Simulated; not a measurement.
All numbers below come from DFT PBE, scalar-relativistic, plane waves, PAW. Cutoff 420 eV, Γ-centred meshes of about 0.25 Å⁻¹ or finer for metals and 0.3 Å⁻¹ for insulators (2π included), Gaussian smearing. No spin polarisation.

This relaxed CdS5 cell comes from a structure search over trial cells.

```xyz
12
Lattice="4.5488 0.0000 0.0000 0.0000 5.1206 0.0000 0.0000 0.0000 17.0233" Properties=species:S:1:pos:R:3 pbc="T T T"
Cd    0.0000    0.0000    0.1673
Cd    2.2744    2.5603   16.8560
S     1.8901    3.4679    5.2006
S     2.6587    1.6527    5.2006
S     4.1654    1.6516    6.8386
S     0.3834    3.4691    6.8386
S     4.1644    4.2130   11.8227
S     0.3843    0.9076   11.8227
S     1.8910    0.9087   10.1848
S     2.6578    4.2119   10.1848
S     2.2744    0.0000   15.9689
S     0.0000    2.5603    1.0544
```

Wave vectors count in units of this cell's reciprocal vectors.

Q: Is it a true minimum?

A: No. The phonons on a 2×1×1 q mesh of the computed 12-atom cell go imaginary, to 22i cm⁻¹ at q = (-0.50, 0.00, 0.00). With atoms moved at random and symmetry off, it falls by 12 meV/atom into P1 (No. 1). Conventional cell: a = 4.715 Å, b = 4.812 Å, c = 16.944 Å, α = 84.8°, β = 84.1°, γ = 90.0°. Cd on its first site has 4 S at 2.63–2.65 Å and 4 Cd at 3.37 Å; around Cd on its second site lie 4 S at 2.63–2.66 Å and 4 Cd at 3.37 Å; S on its first site has 1 S at 2.00 Å and 1 S at 2.16 Å; S on its second site has 1 S at 2.00 Å and 1 S at 2.16 Å; 8 more sites not described.

```
CELL_PARAMETERS angstrom
4.71517 0.00000 0.00000
0.00033 4.81227 0.00000
1.73285 1.53481 16.78492
ATOMIC_POSITIONS crystal
Cd 0.98692 0.08448 0.00175
Cd 0.48792 0.58568 0.99878
S 0.63828 0.13237 0.68545
S 0.32935 0.42331 0.73135
S 0.18019 0.64793 0.63930
S 0.48948 0.96728 0.59337
S 0.07308 0.99457 0.26844
S 0.34921 0.27957 0.31473
S 0.13345 0.45019 0.40642
S 0.85734 0.76451 0.35989
S 0.96223 0.56315 0.06858
S 0.51256 0.10697 0.93194
```

Weakly bound directions are ill-defined at this level, which has no dispersion term.

Wall times, where recorded: PBE cell relaxation (2 runs, 12 atoms), 74 s to 2.9 min each on 1 to 4 threads; PBE phonon run, 11 min on 3 threads. They ran on Intel Xeon 6975P-C (Granite Rapids). Launch command of the longest: `dft run input.yaml --threads 3 --pin off --max-ram 7680MiB --backend cpu --events-out ev --progress --plain --runs-dir out`. Each time covers all that its run computed. The hosts were shared, so the times are rough. The program was a development build.
